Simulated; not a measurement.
What a trial cell of Ga4SnS3 relaxes into

Theory: DFT PBE, scalar-relativistic, plane waves, PAW. Cutoff 420 eV, Gaussian smearing, Γ-centred meshes. Cell and atoms relax first on a coarse mesh, the cell is then made exact in the group found at 0.06 to 0.08 Å, and last on a converged mesh; the steps can't lower the symmetry of their start. No spin polarisation.

This trial cell of Ga4SnS3 was written down by chemical analogy (P-3m1, No. 164). Its size is a guess.

```
Ga Sn S
1.0
     3.80000    0.00000    0.00000
    -1.90000    3.29090    0.00000
     0.00000    0.00000   13.20000
Ga Sn S
4 1 3
Direct
  0.66667 0.33333 0.60500
  0.33333 0.66667 0.39500
  0.66667 0.33333 0.21500
  0.33333 0.66667 0.78500
  0.00000 0.00000 0.00000
  0.00000 0.00000 0.50000
  0.33333 0.66667 0.11000
  0.66667 0.33333 0.89000
```

Energies over the elements count from the elements' standard structures at the same level, with no fitted energy shifts. The references include grey tin.

Q: Which structure results?

A: The symmetry stays P-3m1 (No. 164). The volume per atom grows by 7.7 %, from 20.6 to 22.2 Å³. The shortest distance goes from 2.60 Å (Ga–S) to 2.69 Å (Ga–S). Conventional cell: a = 3.845 Å, c = 13.891 Å. Ga on its first site has 3 S at 2.69 Å and 3 Ga at 3.03 Å; around Ga on its second site lie 3 S at 2.69 Å and 3 Ga at 3.03 Å; Sn is surrounded by 6 S at 2.89 Å; around S on a site of symmetry -3m lie 6 Ga at 2.69 Å; S on a site of symmetry 3m is surrounded by 3 Ga at 2.69 Å and 3 Sn at 2.89 Å.

```xyz
8
Lattice="3.8447 0.0000 0.0000 -1.9223 3.3296 0.0000 0.0000 0.0000 13.8914" Properties=species:S:1:pos:R:3 pbc="T T T"
Ga    1.9223    1.1099    8.4635
Ga    0.0000    2.2197    5.4279
Ga    1.9223    1.1099    3.3709
Ga    0.0000    2.2197   10.5205
Sn    0.0000    0.0000    0.0000
S     0.0000    0.0000    6.9457
S     0.0000    2.2197    1.8544
S     1.9223    1.1099   12.0370
```

Q: How does it come out in energy, and is it a metal?

A: The formation energy is −0.25 eV/atom and the gap on the 12×12×4 mesh of the 8-atom cell is 0 eV (a metal).

The last run used Gaussian smearing of 0.10 eV. The reference form of S is held partly by dispersion forces, which this level lacks. Symmetry constrained the relaxation, so the result can be a saddle point. Another cell of the same search, in P-3m1, lies 161 meV/atom lower, so this cell isn't the stable form at this level.

Cost: 3 of the runs behind this (PBE cell relaxation; inputs of 8 to 16 atoms) took 4.8 s to 2.8 min of wall time each, on one thread of AMD EPYC 9R45 (Zen 5). Launch command: `dft run input.yaml --threads 1 --pin off --max-ram 2560MiB --backend cpu --events-out ev --progress --plain --runs-dir out`. The hosts were shared with other jobs. The program was a development build.
